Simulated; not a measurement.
All numbers below come from DFT PBE, scalar-relativistic, plane waves, PAW. Settings: cutoff 420 eV, Γ-centred meshes spaced at most about 0.3 Å⁻¹, and about 0.25 Å⁻¹ or finer for metals (2π included), Gaussian smearing. No spin polarisation.

All energies are static (0 K, no zero-point motion).

Compare these two cells of IrRu2, each relaxed at this level.

A.

```cif
data_structure
_symmetry_space_group_name_H-M 'Fd-3m:1'
_symmetry_Int_Tables_number 227
_cell_length_a 7.0750
_cell_length_b 7.0750
_cell_length_c 7.0750
_cell_angle_alpha 90.000
_cell_angle_beta 90.000
_cell_angle_gamma 90.000
_cell_volume 354.14
loop_
_atom_site_label
_atom_site_type_symbol
_atom_site_symmetry_multiplicity
_atom_site_Wyckoff_symbol
_atom_site_fract_x
_atom_site_fract_y
_atom_site_fract_z
_atom_site_occupancy
Ru1 Ru 16 c 0.12500 0.12500 0.12500 1
Ir1 Ir 8 b 0.00000 0.00000 0.50000 1
```

B.

```cif
data_structure
_symmetry_space_group_name_H-M 'P6/mmm'
_symmetry_Int_Tables_number 191
_cell_length_a 4.2894
_cell_length_b 4.2894
_cell_length_c 2.6977
_cell_angle_alpha 90.000
_cell_angle_beta 90.000
_cell_angle_gamma 120.000
_cell_volume 42.98
loop_
_atom_site_label
_atom_site_type_symbol
_atom_site_symmetry_multiplicity
_atom_site_Wyckoff_symbol
_atom_site_fract_x
_atom_site_fract_y
_atom_site_fract_z
_atom_site_occupancy
Ru1 Ru 2 d 0.33333 0.66667 0.50000 1
Ir1 Ir 1 a 0.00000 0.00000 0.00000 1
```

**Question.** Which form is favoured at zero pressure, and by what margin per atom?

**Answer.** B is lower, by 0.40 eV/atom. A has the cubic Laves (C15) type, space group Fd-3m (No. 227), 14.8 Å³/atom and no gap on its mesh; B has space group P6/mmm (No. 191), 14.3 Å³/atom and no gap. Counting all near atoms (those within 1.25 times the shortest distance at each site; a plus sign parts nearer from farther groups), A has Ru 6+6, Ir 16 and B has Ru 11, Ir 14. Even the lower one lies +0.24 eV/atom against the reference forms of the elements (uncorrected), so neither is stable at this level. In A, around Ru lie 6 Ru at 2.50 Å and 6 Ir at 2.93 Å; Ir has 12 Ru at 2.93 Å and 4 Ir at 3.06 Å. In B, around Ru lie 3 Ru at 2.48 Å, 2 Ru at 2.70 Å and 6 Ir at 2.82 Å; around Ir lie 2 Ir at 2.70 Å and 12 Ru at 2.82 Å. Both come from invented guesses. The lowest form computed isn't among them: it has Ru and Ir ordered on hcp sites, space group P6_3/mmc (No. 194), 14.0 Å³/atom and lies 275 meV/atom below the best shown.

These runs have no spin–orbit coupling, which can matter for Ir. Cells relaxed within their symmetry can be saddle points. Some candidate types were left out of the draw beforehand, so a known form may be missing.
